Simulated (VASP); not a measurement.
# BN in VASP: further runs

Runs on BN. Level: r2SCAN. Tasks: single point.

Program: VASP 6.6.1. These are calculated values, not measurements. Logs are shortened: lines on timing, memory, paths and dates and some standing lists are left out, and cuts for length are marked.

### Step 1. Starting point

The cell holds a slab with vacuum, 2 atoms: a = 2.361 Å, b = 2.361 Å, c = 28.000 Å, α = 90.00°, β = 90.00°, γ = 120.00°.

The cell was built by a generator and needn't be a form met in nature.

### Step 2. Single point, r2SCAN

The input, POSCAR:

```
BN
1.0
    2.3610000000      0.0000000000      0.0000000000
   -1.1805000000      2.0446859783      0.0000000000
    0.0000000000      0.0000000000     28.0000000000
B N
1 1
Direct
    0.3333333333      0.6666666667      0.5153035714
    0.6666666667      0.3333333333      0.4846964286
```

The input, INCAR.step1:

```
SYSTEM = BN
PREC = Accurate
ENCUT = 520
ISMEAR = 0
SIGMA = 0.02
LREAL = .FALSE.
LASPH = .TRUE.
NELM = 80
LDIPOL = .TRUE.
IDIPOL = 3
DIPOL = 0.5 0.5 0.500
NBANDS = 11
GGA = PE
ALGO = Normal
EDIFF = 1E-4
LWAVE = .TRUE.
LCHARG = .FALSE.
```

The input, INCAR.step2:

```
SYSTEM = BN
PREC = Accurate
ENCUT = 520
EDIFF = 1E-7
ISMEAR = 0
SIGMA = 0.02
LREAL = .FALSE.
LASPH = .TRUE.
NELM = 80
ALGO = Normal
ISIF = 2
LWAVE = .FALSE.
LCHARG = .FALSE.
LDIPOL = .TRUE.
IDIPOL = 3
DIPOL = 0.5 0.5 0.500
METAGGA = R2SCAN
LMIXTAU = .TRUE.
NBANDS = 11
ISTART = 1
```

The input, KPOINTS:

```
regular mesh
0
G
  12 12 1
  0 0 0
```

Potentials or basis: VASP PAW PBE potentials, release 64 (B, N).

Command:

```sh
> cat potpaw_PBE.64/B/POTCAR potpaw_PBE.64/N/POTCAR > POTCAR
> cp INCAR.step1 INCAR
> mpirun -np 1 vasp_std > vasp.out
> cp INCAR.step2 INCAR
> mpirun -np 1 vasp_std > vasp.out
```

OUTCAR:

```text
SYSTEM = BN
   PREC = Accurate
   ENCUT = 520
   EDIFF = 1E-7
   ISMEAR = 0
   LREAL = .FALSE.
   LASPH = .TRUE.
   NELM = 80
   ISIF = 2
   METAGGA = R2SCAN
   ISTART = 1

 ion  position               nearest neighbor table
   1  0.333  0.667  0.515-   2 1.61   2 1.61   2 1.61
   2  0.667  0.333  0.485-   1 1.61   1 1.61   1 1.61

  LATTYP: Found a hexagonal cell.
 ALAT       =     2.3610000000
 C/A-ratio  =    11.8593816180

  Lattice vectors:

 A1 = (   2.3610000000,   0.0000000000,   0.0000000000)
 A2 = (  -1.1805000000,   2.0446859783,   0.0000000000)
 A3 = (   0.0000000000,   0.0000000000,  28.0000000000)

Analysis of symmetry for initial positions (statically):
=====================================================================
 Subroutine PRICEL returns:
 Original cell was already a primitive cell.

 Routine SETGRP: Setting up the symmetry group for a
 hexagonal supercell.

 Subroutine GETGRP returns: Found  6 space group operations
 (whereof  6 operations were pure point group operations)
 out of a pool of 24 trial point group operations.

The static configuration has the point symmetry C_3v.

Analysis of symmetry for dynamics (positions and initial velocities):
=====================================================================
 Subroutine PRICEL returns:
 Original cell was already a primitive cell.

 Routine SETGRP: Setting up the symmetry group for a
 hexagonal supercell.

 Subroutine GETGRP returns: Found  6 space group operations
 (whereof  6 operations were pure point group operations)
 out of a pool of 24 trial point group operations.

The dynamic configuration has the point symmetry C_3v.

 Subroutine INISYM returns: Found  6 space group operations
 (whereof  6 operations are pure point group operations),
 and found     1 'primitive' translations

----------------------------------------------------------------------------------------

                                     Primitive cell

  volume of cell :     135.1701

  direct lattice vectors                    reciprocal lattice vectors
     2.361000000  0.000000000  0.000000000     0.423549343  0.244536327  0.000000000
    -1.180500000  2.044685978  0.000000000     0.000000000  0.489072655  0.000000000
     0.000000000  0.000000000 28.000000000     0.000000000  0.000000000  0.035714286

  length of vectors
     2.361000000  2.361000000 28.000000000     0.489072655  0.489072655  0.035714286

  position of ions in fractional coordinates (direct lattice)
     0.333333333  0.666666667  0.515303571
     0.666666667  0.333333333  0.484696429

  ion indices of the primitive-cell ions
   primitive index   ion index
                 1           1
                 2           2

----------------------------------------------------------------------------------------

 KPOINTS: regular mesh

Automatic generation of k-mesh.
 Grid dimensions read from file:
 generate k-points for:   12   12    1

 Generating k-lattice:

  Cartesian coordinates                     Fractional coordinates (reciprocal lattice)
     0.035295779  0.020378027  0.000000000     0.083333333  0.000000000  0.000000000
     0.000000000  0.040756055  0.000000000     0.000000000  0.083333333  0.000000000
     0.000000000  0.000000000  0.035714286     0.000000000  0.000000000  1.000000000

  Length of vectors
     0.040756055  0.040756055  0.035714286

  Shift w.r.t. Gamma in fractional coordinates (k-lattice)
     0.000000000  0.000000000  0.000000000

 Subroutine IBZKPT returns following result:
 ===========================================

 Found     19 irreducible k-points:

 Following reciprocal coordinates:
            Coordinates               Weight
  0.000000  0.000000  0.000000      1.000000
  0.083333 -0.000000  0.000000      6.000000
  0.166667  0.000000  0.000000      6.000000
  0.250000  0.000000  0.000000      6.000000
  0.333333  0.000000  0.000000      6.000000
  0.416667  0.000000  0.000000      6.000000
[... 11 lines left out ...]
  0.333333  0.250000  0.000000     12.000000
  0.333333  0.333333  0.000000      2.000000
   k-points           NKPTS =     19   k-points in BZ     NKDIM =     19   number of bands    NBANDS=     11
   number of dos      NEDOS =    301   number of ions     NIONS =      2
   total plane-waves  NPLWV =  68040
   dimension x,y,z NGX =    18 NGY =   18 NGZ =  210
   dimension x,y,z NGXF=    36 NGYF=   36 NGZF=  420
   ions per type =               1   1
   NGX,Y,Z   is equivalent  to a cutoff of  12.67, 12.67, 12.47 a.u.
   NGXF,Y,Z  is equivalent  to a cutoff of  25.35, 25.35, 24.94 a.u.
 SYSTEM =  BN
   PREC   = accura    normal or accurate (medium, high low for compatibility)
   ISTART =      1    job   : 0-new  1-cont  2-samecut
   ICHARG =      0    charge: 1-file 2-atom 10-const
   ISPIN  =      1    spin polarized calculation?
   LNONCOLLINEAR =      F non collinear calculations
   LSORBIT =      F    spin-orbit coupling
   LASPH  =      T    aspherical Exc in radial PAW
   ENCUT  =  520.0 eV  38.22 Ry    6.18 a.u.   4.39  4.39 52.06*2*pi/ulx,y,z
   NELM   =     80;   NELMIN=  2; NELMDL=  0     # of ELM steps
   EDIFF  = 0.1E-06   stopping-criterion for ELM
   LREAL  =      F    real-space projection
   EDIFFG = 0.1E-05   stopping-criterion for IOM
   NSW    =      0    number of steps for IOM
   IBRION =     -1    ionic relax: 0-MD 1-quasi-New 2-CG
   NFREE  =      0    steps in history (QN), initial steepest desc. (CG)
   ISIF   =      2    stress and relaxation
   ISYM   =      2    0-nonsym 1-usesym 2-fastsym
   POTIM  = 0.5000    time-step for ionic-motion
   TEBEG  =    0.0;   TEEND  =   0.0 temperature during run
   PSTRESS=    0.0 pullay stress
   NELECT =       8.0000    total number of electrons
   NUPDOWN=      -1.0000    fix difference up-down
   EMIN   =  10.00;   EMAX   =-10.00  energy-range for DOS
   EFERMI =   0.00;   METHOD = LEGACY
   ISMEAR =     0;   SIGMA  =   0.02  broadening in eV -4-tet -1-fermi 0-gaus
   EFERMI_NEDOS =   21; number of points for ismear=-14 and -15
   IALGO  =     38    algorithm
   IMIX   =      4    mixing-type and parameters
     AMIX     =   0.40;   BMIX     =  1.00
     AMIX_MAG =   1.60;   BMIX_MAG =  1.00
  volume/ion in A,a.u.               =      67.59       456.09
  Fermi-wavevector in a.u.,A,eV,Ry     =   0.637986  1.205619  5.537930  0.407026
  Thomas-Fermi vector in A             =   1.703176
   LORBIT       =      0    0 simple, 1 ext, 2 COOP (PROOUT), +10 PAW based schemes
   METAGGA = R2SCAN    functional components
   LHFCALC =     F    Hartree Fock is set to
   AEXX    =    0.0000 exact exchange contribution
   IVDW    =     0    specifies the selected vdW correction
   LEPSILON=     F    determine dielectric tensor
   LRPA    =     F    only Hartree local field effects (RPA)
 non-spin polarized calculation
 Gauss-broadening in eV      SIGMA  =   0.02
  energy-cutoff  :      520.00
  volume of cell :      135.17
 maximum number of plane-waves:      3735
 NGX is ok and might be reduce to    18
   NGX =  9   NGY =  9   NGZ =105

 number of electron       8.0000000 magnetization

 dipolmoment           0.000000      0.000000     -0.068951 electrons x Angstroem

 Free energy of the ion-electron system (eV)
  ---------------------------------------------------
  ext. energy  EPLUGINS =         0.00000000
  ---------------------------------------------------
  free energy    TOTEN  =       -13.83491325 eV

  energy without entropy =      -13.83399352  energy(sigma->0) =      -13.83445338

 E-fermi :  -4.5918     XC(G=0):  -1.8608

 val. band max:       -4.5947333222   @ k =   0.1667   0.0833   0.0000
 cond. band min:      -4.3528480336   @ k =   0.2500   0.0000   0.0000
 fundamental gap:      0.2418852886
 Fermi energy:        -4.5917574153

 k-point     1 :       0.0000    0.0000    0.0000
  band No.  band energies     occupation
      1     -24.6369      2.00000
      2     -12.6719      2.00000
      3      -5.7238      2.00000
      4      -3.2764      0.00000
      5      -3.2764      0.00000
      6      -0.2944      0.00000
      7       0.3685      0.00000
      8       1.2384      0.00000
      9       2.3111      0.00000
     10       2.6714      0.00000
     11       3.0401      0.00000

 k-point     2 :       0.0833   -0.0000    0.0000
  band No.  band energies     occupation
      1     -24.4533      2.00000
      2     -12.4716      2.00000
      3      -5.5642      2.00000
      4      -4.0702      0.00000
      5      -3.5632      0.00000
      6      -0.0494      0.00000
      7       0.6169      0.00000
      8       1.4860      0.00000
      9       2.5591      0.00000
     10       2.9122      0.00000
     11       3.2865      0.00000

 k-point     3 :       0.1667    0.0000    0.0000
  band No.  band energies     occupation
      1     -23.9095      2.00000
      2     -11.8818      2.00000
      3      -6.1172      2.00000
      4      -5.0231      2.00000
      5      -4.2627      0.00000
      6       0.6835      0.00000
      7       1.3619      0.00000
      8       2.2279      0.00000
      9       3.3024      0.00000
     10       3.6219      0.00000
     11       4.0215      0.00000

 k-point     4 :       0.2500    0.0000    0.0000
  band No.  band energies     occupation
      1     -23.0324      2.00000
      2     -10.9603      2.00000
      3      -8.5478      2.00000
      4      -5.0766      2.00000
      5      -4.3528      0.00000
      6       1.8883      0.00000
      7       2.5986      0.00000
      8       3.4505      0.00000
      9       4.2394      0.00000
     10       4.5637      0.00000
     11       5.0172      0.00000

 k-point     5 :       0.3333    0.0000    0.0000
  band No.  band energies     occupation
      1     -21.8935      2.00000
      2     -11.2174      2.00000
      3      -9.5414      2.00000
      4      -5.7786      2.00000
      5      -3.7017      0.00000
      6       2.7511      0.00000
      7       3.7315      0.00000
      8       4.3558      0.00000
      9       5.1996      0.00000
     10       6.2744      0.00000
     11       6.5465      0.00000
[... 141 lines left out ...]
 k-point    16 :       0.4167    0.1667    0.0000
  band No.  band energies     occupation
      1     -19.7424      2.00000
      2     -13.5851      2.00000
      3      -8.8112      2.00000
      4      -7.2981      2.00000
      5      -3.1674      0.00000
      6       1.6864      0.00000
      7       5.7601      0.00000
      8       8.6202      0.00000
      9       9.2234      0.00000
     10       9.6685      0.00000
     11      10.0154      0.00000

 k-point    17 :       0.2500    0.2500    0.0000
  band No.  band energies     occupation
      1     -20.3637      2.00000
      2     -12.0068      2.00000
      3      -9.6778      2.00000
      4      -7.8626      2.00000
      5      -2.9299      0.00000
      6       2.5650      0.00000
      7       4.7003      0.00000
      8       6.4970      0.00000
      9       7.1112      0.00000
     10       7.9535      0.00000
     11       9.0142      0.00000

 k-point    18 :       0.3333    0.2500    0.0000
  band No.  band energies     occupation
      1     -19.5389      2.00000
      2     -12.7940      2.00000
      3     -10.5012      2.00000
      4      -7.1310      2.00000
      5      -2.6729      0.00000
      6       1.4218      0.00000
      7       5.0602      0.00000
      8       8.7214      0.00000
      9       9.5339      0.00000
     10      10.0704      0.00000
     11      10.4893      0.00000

 k-point    19 :       0.3333    0.3333    0.0000
  band No.  band energies     occupation
      1     -19.2228      2.00000
      2     -12.1625      2.00000
      3     -11.8553      2.00000
      4      -6.8513      2.00000
      5      -2.3442      0.00000
      6       0.8246      0.00000
      7       5.0593      0.00000
      8      10.4286      0.00000
      9      10.7507      0.00000
     10      11.5241      0.00000
     11      11.7996      0.00000

------------------------ aborting loop because EDIFF is reached ----------------------------------------

 vacuum level on the upper side and lower side of the slab       (xc-potential included)        -1.344         1.224

  FORCE on cell =-STRESS in cart. coord.  units (eV):
  Direction    XX          YY          ZZ          XY          YZ          ZX
  --------------------------------------------------------------------------------------
  -------------------------------------------------------------------------------------
  Total        2.1291803      2.1291803     -6.9212184      0.0000000     -0.0000000      0.0000000
  in kB       25.2372705     25.2372705    -82.0375159      0.0000000     -0.0000000      0.0000000
  external PRESSURE =     -10.5209916 kB  Pullay stress =       0.0000000 kB

 VOLUME and BASIS-vectors are now :
 -----------------------------------------------------------------------------
  energy-cutoff  :      520.00
  volume of cell :      135.17
      direct lattice vectors                 reciprocal lattice vectors
     2.361000000  0.000000000  0.000000000     0.423549343  0.244536327  0.000000000
    -1.180500000  2.044685978  0.000000000     0.000000000  0.489072655  0.000000000
     0.000000000  0.000000000 28.000000000     0.000000000  0.000000000  0.035714286

 POSITION                                       TOTAL-FORCE (eV/Angst)
 -----------------------------------------------------------------------------------
     -0.00000      1.36312     14.42850         0.000000      0.000000     -8.047722
      1.18050      0.68156     13.57150        -0.000000     -0.000000      8.047722
 -----------------------------------------------------------------------------------
    total drift:                                0.000000      0.000000      0.000101

  FREE ENERGIE OF THE ION-ELECTRON SYSTEM (eV)
  ---------------------------------------------------
  free  energy   TOTEN  =       -13.8349132468 eV

  energy  without entropy=      -13.8339935207  energy(sigma->0) =      -13.83445338

 vacuum level on the upper side and lower side of the slab        -0.078         2.527
```

Run time: 4.6 min. Hardware: 1 thread of Intel Xeon Platinum 8175M at 2.50GHz (Skylake/Cascade Lake), shared host; peak memory 0.27 GiB.

Results:

| Property | Result |
| --- | --- |
| Free energy | -13.8349 eV |
| Largest force | 8.048 eV/Å |
| Band gap on the k mesh | none (metal or under the smearing width) |

Forces on the atoms (eV/Å):
```
B    0.000  0.000 -8.048
N    0.000  0.000  8.048
```

Caveat: the PAW data sets were made with another functional, which shifts forces and pressure a little.

### Step 3. Single point, r2SCAN

This run uses another cell than the first one, of 76.08 Å³/atom, 1.126 times its volume.

The input, POSCAR:

```
BN
1.0
    2.5050000000      0.0000000000      0.0000000000
   -1.2525000000      2.1693936365      0.0000000000
    0.0000000000      0.0000000000     28.0000000000
B N
1 1
Direct
    0.3333333333      0.6666666667      0.5051071429
    0.6666666667      0.3333333333      0.4948928571
```

The input, INCAR.step1:

```
PREC = Accurate
ENCUT = 520
ISMEAR = 0
SIGMA = 0.02
LREAL = False
LASPH = True
NELM = 80
LDIPOL = True
IDIPOL = 3
DIPOL = 0.5 0.5 0.500
NBANDS = 11
GGA = PE
ALGO = Normal
EDIFF = 1E-4
LWAVE = True
LCHARG = False
```

The input, INCAR.step2:

```
PREC = Accurate
ENCUT = 520
EDIFF = 1E-6
ISMEAR = 0
SIGMA = 0.02
LREAL = False
LASPH = True
NELM = 80
ALGO = Normal
ISIF = 2
LWAVE = False
LCHARG = True
LDIPOL = True
IDIPOL = 3
DIPOL = 0.5 0.5 0.500
METAGGA = R2SCAN
LMIXTAU = True
LELF = True
LVHAR = True
LVACPOTAV = True
NBANDS = 11
ISTART = 1
```

The input, KPOINTS:

```
Automatic mesh
0
Gamma
  12 12 1
```

Potentials or basis: VASP PAW PBE potentials, release 64 (B, N).

Command:

```sh
> cat potpaw_PBE.64/B/POTCAR potpaw_PBE.64/N/POTCAR > POTCAR
> cp INCAR.step1 INCAR
> mpirun -np 1 vasp_std > vasp.out
> cp INCAR.step2 INCAR
> mpirun -np 1 vasp_std > vasp.out
```

Run time: 4.7 min. Hardware: 1 thread of Intel Xeon Platinum 8175M at 2.50GHz (Skylake/Cascade Lake), shared host; peak memory 0.3 GiB.

Results (log left out):

| Property | Result |
| --- | --- |
| Free energy | -18.6281 eV |
| Largest force | 4.413 eV/Å |
| Band gap on the k mesh | 4.10 eV, indirect (least direct gap 4.82 eV) |
| Ionisation potential of the upper face | 5.02 eV |

Forces on the atoms (eV/Å):
```
B    0.000  0.000 -4.413
N    0.000  0.000  4.413
```

Levels at points of the mesh, in eV from the valence-band top:
| k point | band 1 | band 2 | band 3 | band 4 | band 5 | band 6 | band 7 | band 8 |
| --- | --- | --- | --- | --- | --- | --- | --- | --- |
| (0.00, 0.00, 0.00) | -18.43 | -5.27 | -0.72 | -0.72 | 4.10 | 5.25 | 5.88 | 6.76 |
| (0.50, 0.00, 0.00) | -15.17 | -8.90 | -3.62 | -0.84 | 4.68 | 10.22 | 12.43 | 12.94 |

Caveat: the PAW data sets were made with another functional, which shifts forces and pressure a little. r2SCAN opens gaps a little over a GGA but as a rule still falls short of measured ones.

### Step 4. Single point, r2SCAN

This run uses another cell than the first one, of 76.08 Å³/atom, 1.126 times its volume.

The input, POSCAR:

```
BN
1.0
    2.5050000000      0.0000000000      0.0000000000
   -1.2525000000      2.1693936365      0.0000000000
    0.0000000000      0.0000000000     28.0000000000
B N
1 1
Direct
    0.3333333333      0.6666666667      0.5127500000
    0.6666666667      0.3333333333      0.4872500000
```

The input, INCAR.step1:

```
PREC = Accurate
ENCUT = 520
ISMEAR = 0
SIGMA = 0.02
LREAL = F
LASPH = T
NELM = 100
LDIPOL = T
IDIPOL = 3
DIPOL = 0.5 0.5 0.500
NBANDS = 11
GGA = PE
ALGO = Normal
EDIFF = 1E-4
LWAVE = T
LCHARG = F
```

The input, INCAR.step2:

```
PREC = Accurate
ENCUT = 520
EDIFF = 1E-6
ISMEAR = 0
SIGMA = 0.02
LREAL = F
LASPH = T
NELM = 100
ALGO = Normal
ISIF = 2
LWAVE = F
LCHARG = F
LDIPOL = T
IDIPOL = 3
DIPOL = 0.5 0.5 0.500
METAGGA = R2SCAN
LMIXTAU = T
NBANDS = 11
ISTART = 1
```

KPOINTS is that of step 3.

Command:

```sh
> cat potpaw_PBE.64/B/POTCAR potpaw_PBE.64/N/POTCAR > POTCAR
> cp INCAR.step1 INCAR
> mpirun -np 1 vasp_std > vasp.out
> cp INCAR.step2 INCAR
> mpirun -np 1 vasp_std > vasp.out
```

Wall time 6.7 min (1 thread of Intel Xeon Platinum 8175M at 2.50GHz (Skylake/Cascade Lake), shared host); peak memory 0.31 GiB.

The run converged. Its results:

```yaml
Free_energy: -15.3660 eV
Largest_force: 10.444 eV/Å
Band_gap_on_the_k_mesh: none (metal or under the smearing width)
```

Forces on the atoms (eV/Å):
```
B     0.000   0.000 -10.444
N     0.000   0.000  10.444
```

Levels at points of the mesh, in eV from the Fermi level:
```tsv
k point	band 1	band 2	band 3	band 4	band 5	band 6	band 7	band 8	band 9
(0.00, 0.00, 0.00)	-19.00	-7.16	-0.04	0.00	0.00	2.78	3.34	4.27	5.53
(0.50, 0.00, 0.00)	-15.40	-9.09	-2.78	-2.75	0.95	6.55	10.29	10.51	10.98
```

Caveat: the PAW data sets were made with another functional, which shifts forces and pressure a little.
